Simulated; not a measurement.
## Ca₃PN, a known structure type with other elements, at an estimated volume

```
CELL_PARAMETERS angstrom
4.65270 0.00000 0.00000
0.00000 4.65270 0.00000
0.00000 0.00000 4.65270
ATOMIC_POSITIONS crystal
P 0.00000 0.00000 0.00000
Ca 0.00000 0.50000 0.50000
Ca 0.50000 0.00000 0.50000
Ca 0.50000 0.50000 0.00000
N 0.50000 0.50000 0.50000
```

Single point with PBE, no spin polarisation. Cutoff 420 eV, PAW datasets, 6×6×6 Γ-centred k mesh, fermi-dirac filling (width 0.0353 eV).

(1) Describe some of the short contacts.

(2) What is the formation energy?

(3) Give the Bader charges.

(4) Is there a gap, and of what kind?

Origin: a known structure type with other elements, at an estimated volume, so it need not be a known compound.

Results:

(1) Ca–N at 2.33 Å: least valence density 0.35 e/Å³ and ELF 0.14 there, a closed-shell (ionic or weak) contact. P–Ca at 3.29 Å: least valence density 0.10 e/Å³ and ELF 0.08 there, a closed-shell (ionic or weak) contact. Both are smooth PAW fields, read partly inside the augmentation spheres.

(2) -1.02 eV an atom against the elements' usual phases (free molecules for gases, crystals otherwise, with no correction for O₂ or N₂), so it is bound against them; other compounds may still compete. Relaxing would lower it.

(3) Bader charges in e: Ca +1.33, P -2.05, N -1.95. In the mean Ca gives up most and P takes most.

(4) The gap is 0.74 eV, direct at the points sampled.

Timing: the run behind this (5 atoms in its input) took 27 s of wall time on one thread (processor not recorded). The program was a development build.
